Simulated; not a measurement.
A run on an ordered 8-atom cell of AlGa3Sb4 on the zincblende lattice (P-4m2) left the output below. The geometry is the r2SCAN minimum.

The cell given to it:
```
CELL_PARAMETERS angstrom
4.35065 0.00000 0.00000
0.00000 4.35065 0.00000
0.00000 0.00000 12.25498
ATOMIC_POSITIONS crystal
Al 0.00000 0.00000 0.00000
Sb 0.00000 0.50000 0.12607
Ga 0.50000 0.50000 0.25108
Sb 0.50000 0.00000 0.37552
Ga 0.00000 0.00000 0.50000
Sb 0.00000 0.50000 0.62448
Ga 0.50000 0.50000 0.74892
Sb 0.50000 0.00000 0.87393
```

Main lines of the log:
```
scf.n_extra_bands = 6 over 51 filled bands (N_el = 102.0): the run solves 57 bands
Functional definition: PBE
Crystal: 8 atoms, lattice volume = 231.964 Å³
Basis set: ecut = 420 eV, 4513 PW (Γ)
Bands: 57, of which v1, the nominal top of the filled ones, is band 51 counted from 1 (50 counted from 0)
Symmetry: 8 space group operations
Space group: P-4m2 (ITA 115)
k-points: 20 of 72
preconditioner: auto → Resta (q_TF=auto, 2.379 Å⁻¹)  ε∞=3.6  [insulator: Δε(μ)=0.273 eV  σ=0.020 eV  ℏωp=19.2 eV]
NSCF: frozen V_eff on 93 k-points
SCF converged after 8 iterations
Free energy (F): -37825.760673 eV
Internal energy: -37825.760659 eV  (E = F + TS)
E sigma→0 (E₀):  -37825.760666 eV
Entropy (-TS):   -0.000014 eV (-0.002 meV/atom)
Fermi energy:    7.357522 eV
--- Forces (eV/Å), atoms counted from 1 ---
  atom   1  Al      0.00000      0.00000      0.00000
  atom   2  Sb      0.00000      0.00000    -0.06032
  atom   3  Ga      0.00000      0.00000    -0.00959
  atom   4  Sb      0.00000      0.00000    -0.00034
  atom   5  Ga      0.00000      0.00000      0.00000
  atom   6  Sb      0.00000      0.00000      0.00034
  atom   7  Ga      0.00000      0.00000      0.00959
  atom   8  Sb      0.00000      0.00000      0.06032
--- Stress (GPa, compression-positive) ---
        1.728507       0.000000       0.000000
        0.000000       1.728507       0.000000
        0.000000       0.000000       1.698550
  P = ⅓ Tr σ = 1.7185 GPa (17.185 kbar)
--- Band table (eV; the first three rows and the last of 20) ---
  k-point 0: bands = […, 5.5871, 5.6645, 5.6645, 7.2019, 7.2019, 7.2120, 7.4872, 8.2403, 8.3964, 8.5420, …]
  k-point 1: bands = […, 5.1463, 5.5277, 6.5097, 6.5097, 6.6256, 6.6256, 8.0958, 8.2503, 8.8096, 9.0320, …]
  k-point 2: bands = […, 5.4590, 5.5275, 5.6988, 5.7683, 6.5538, 7.0868, 8.4530, 8.6878, 8.9964, 9.2829, …]
  k-point 19: bands = […, 4.3496, 4.3649, 4.4581, 4.4581, 4.4833, 4.4833, 9.0518, 9.2434, 9.2679, 9.3080, …]
```

Q: Write the input file that gave this output, leaving the band path aside.

A:
```yaml
crystal:
  # lattice and atoms as above
kpoints:
  mp_grid: { grid: [6, 6, 2] }
hamiltonian:
  xc: pbe
scf:
  occupations: { method: fermi_dirac, width: 0.02 }
  n_extra_bands: 6
output:
  forces: true
  stress: true
  eigenvalues: true
```
A single point prints forces and stress when the output block asks for them. This is the file that was run; thresholds and some counts can't be read off the log exactly.

Command: `dft run input.yaml --threads 4 --pin off --max-ram 6451MiB --backend cpu --events-out ev --progress --plain --runs-dir out`. Wall time 23 s on 4 threads of Arm Neoverse V1 (shared host), load about 0.6 per core; peak host memory 1 GiB.

(Calculated; spin-unpolarised; the phase may be known or hypothetical.)

Spin-orbit coupling is left out, which matters wherever the heavy atoms make up the band edges.
